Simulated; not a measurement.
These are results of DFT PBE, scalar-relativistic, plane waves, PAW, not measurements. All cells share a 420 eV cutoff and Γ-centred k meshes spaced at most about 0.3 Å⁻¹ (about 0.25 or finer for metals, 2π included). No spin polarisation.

Temperature and zero-point effects are left out.

Two relaxed structures of Ge2As3:

A.

```
Ge As
1.0
     6.24460    0.00000    0.00000
     0.00000    6.24460    0.00000
     0.00000    0.00000    6.24460
Ge As
4 6
Cartesian
  1.5611 1.5611 1.5611
  1.5611 4.6834 4.6834
  4.6834 4.6834 1.5611
  4.6834 1.5611 4.6834
  0.0000 3.1223 3.1223
  0.0000 3.1223 0.0000
  3.1223 0.0000 3.1223
  0.0000 0.0000 3.1223
  3.1223 0.0000 0.0000
  3.1223 3.1223 0.0000
```

B.

```
Ge As
1.0
     4.49929    0.00000    0.00000
    -2.24964    3.89650    0.00000
     0.00000    0.00000    6.80940
Ge As
2 3
Direct
  0.33333 0.66667 0.14319
  0.66667 0.33333 0.85681
  0.00000 0.00000 0.00000
  0.33333 0.66667 0.52209
  0.66667 0.33333 0.47791
```

Question: Which would you expect to be lower, and how large is the difference?

Answer: B is lower, by 119 meV/atom. A has space group Pn-3m (No. 224), 24.4 Å³/atom and no gap on its mesh; B has space group P-3m1 (No. 164), 23.9 Å³/atom and no gap. Counting As atoms around Ge (those within 1.25 times the shortest such distance or 1.15 times the sum of covalent radii, 1.27 where that leaves under three), A has Ge 6 and B has Ge 4. B holds As–As nets (shortest 2.62 Å); in A the shortest As–As distance is 3.12 Å. Even the lower one lies +0.26 eV/atom against the reference forms of the elements (uncorrected), so neither is stable at this level. Both come from invented guesses. The lowest form computed isn't among them: it has space group P1 (No. 1), 24.5 Å³/atom and lies 170 meV/atom below the best shown.

In P-3m1 an odd number of electrons in the primitive cell allows no gap without spin; a larger cell or a magnetic state could open one. Cells relaxed within their symmetry can be saddle points. Some structure types and database cells were kept out of the candidates from the start, so a known form may be missing.
